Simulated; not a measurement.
An input:

```yaml
crystal:
  lattice:
    - [2.6861506132, 0.0, 0.0]
    - [0.0, 2.6861506132, 0.0]
    - [0.0, 0.0, 2.6861506132]
  atoms:
    - { symbol: Nb, position: [0.0, 0.0, 0.0] }
hamiltonian:
  xc: pbesol
  pseudopotentials:
    kind: paw
    paw:
      Nb: "pseudopotentials/Nb.paw"
basis:
  ecutwfc: 420
  fft_grid_basis: typed
kpoints:
  mp_grid: { grid: [13, 13, 13], shift: [0, 0, 0] }
magnetization:
  spin_polarized: false
scf:
  occupations: { method: fermi_dirac, width: 0.1 }
  lower_state_search: "off"
output:
  stress: true
```

Terminal output

```
Warning: the record states the generating functional pbe (its physics header spells it `PBE`), which answers neither for hamiltonian.xc's functional nor for the pbesol family's — results may be inconsistent (PPs are generated against a specific XC)
Engine: dft, x86_64-unknown-linux-gnu
Pseudopotentials: kind: paw
Pseudopotential: Nb, paw, valence charge 13, recommended cutoff 420 eV (normal) 
Functional definition: PBEsol
  exchange = pbesol_x
  correlation = pbesol_c
Crystal: 1 atoms, lattice volume = 19.382 Å³
Basis set: ecut = 420 eV, 389 PW (Γ)
Bands: 11, of which v1, the nominal top of the filled ones, is band 7 counted from 1 (6 counted from 0)
Symmetry: 48 space group operations
Space group: Pm-3m (ITA 221), of the structure as read, at distance tolerance 2.7e-5 Å
k-points: 84 of 2197
Non-local potential: Nb, projectors of the file, l = 0: 3, l = 1: 2, l = 2: 2, l = 3: 1
PAW form: soft (Blöchl's): semilocal exchange-correlation on the pseudo side does not see the compensation charge
PAW frozen core: Nb, regenerated for the run's functional, and the local potential with it (the file was generated under x = pbe(κ = 0.804, μ = 0.2195149727645171), c = pbe(β = 0.06672455060314922))
PAW one-centre angular grid: Nb, 590 points (default); XC on 64 Gauss nodes
Initial density: superposition of atomic densities (neutral atoms: chi_scale 0, normalization atom), corrected by the library's trained network
Initial wavefunctions: pseudopotential atomic-orbital guess
Functional: x = pbesol(κ = 0.804, μ = 0.12345679012345678), c = pbesol(β = 0.046)
SCF iter   1: F=—  HF=-4494.457552 eV  |F-HF|=—  |Δ(HF+E_count)|=         —  Δρ=4.08e-3  dr2=1.51e-3  ethr=1.77e-3  ⟨swp⟩=5.0  Hψ=5399  notcnv=0
SCF iter   2: F=—  HF=-4494.457235 eV  |F-HF|=—  |Δ(HF+E_count)|=   3.18e-4  Δρ=2.32e-3  dr2=4.38e-4  ethr=1.16e-5  ⟨swp⟩=1.8  Hψ=1758  notcnv=0
SCF iter   3: F=—  HF=-4494.457179 eV  |F-HF|=—  |Δ(HF+E_count)|=   5.53e-5  Δρ=2.06e-4  dr2=7.07e-6  ethr=3.37e-6  ⟨swp⟩=2.0  Hψ=1095  notcnv=0
SCF iter   4: F=—  HF=-4494.457179 eV  |F-HF|=—  |Δ(HF+E_count)|=   5.45e-7  Δρ=5.39e-5  dr2=2.22e-7  ethr=5.44e-8  ⟨swp⟩=2.2  Hψ=1444  notcnv=0
iter 5 did not close the SCF: its close was put off for the readings that it lacked (scf_convergence_deferred on its scf_iter line)
SCF iter   5: F=-4494.457179 eV  HF=-4494.457179 eV  |F-HF|=1.57e-9  |Δ(HF+E_count)|=   9.57e-9  Δρ=8.83e-6  dr2=6.37e-9  ethr=1.71e-9  ⟨swp⟩=2.0  Hψ=1131  notcnv=0
SCF iter   6: F=-4494.457179 eV  HF=-4494.457179 eV  |F-HF|=3.09e-10  |Δ(HF+E_count)|=  8.95e-10  Δρ=2.55e-6  dr2=4.70e-10  ethr=4.90e-11  ⟨swp⟩=2.0  Hψ=2705  notcnv=0
SCF 1 converged in 6 iterations: F = -4494.457179 eV  dr2 = 4.70e-10
SCF converged after 6 iterations
Free energy (F): -4494.457179 eV
Harris-Foulkes:  -4494.457179 eV  (|F-HF|=3.09e-10)
Internal energy: -4494.426540 eV  (E = F + TS)
E sigma→0 (E₀):  -4494.441859 eV
Entropy (-TS):   -0.030639 eV (-30.639 meV/atom)
Fermi energy:    16.304673 eV
--- Per-component energies (eV) ---
  E_band       = -88.732075
  E_kinetic    = 395.790170
  E_local      = -786.184304  (includes V_loc(G=0)·N_el)
  E_nonlocal   = 123.555890
  E_hartree    = 249.926894
  E_xc         = -174.076939
  E_vxc        = -212.004147  (∫ρ·V_xc dr)
  E_paw        = -3018.390555  (= ΣΔE_a)
  E_vpaw       = -109.743186  (= ΣTr[D̂ρ^β])
  E_aug_tail   = 0.000007  (compensation charges beyond the density's cutoff)
  E_ewald      = -1285.236412
  E_core_change = 0.188709  (= ΣΔE_core)
  E_smearing   = -0.030639  (= −TS)
  E_closure    = 0.000000  (closes the sum)
  Σ components = -4494.457179   (vs F -4494.457179, Δ=0.00e0)
--- Stress (GPa, compression-positive) ---
       -0.437518       0.000000       0.000000
        0.000000      -0.437518       0.000000
        0.000000       0.000000      -0.437518
  P = ⅓ Tr σ = -0.4375 GPa (-4.375 kbar)
```

Command:

```sh
dft run input.yaml --threads 2 --pin off --max-ram 5120MiB --backend cpu --events-out ev --progress --plain --runs-dir out
```

On 2 threads of Intel(R) Xeon(R) 6975P-C (Granite Rapids) (shared host) this took about 0.39 s of wall time and 0.61 s of CPU time.
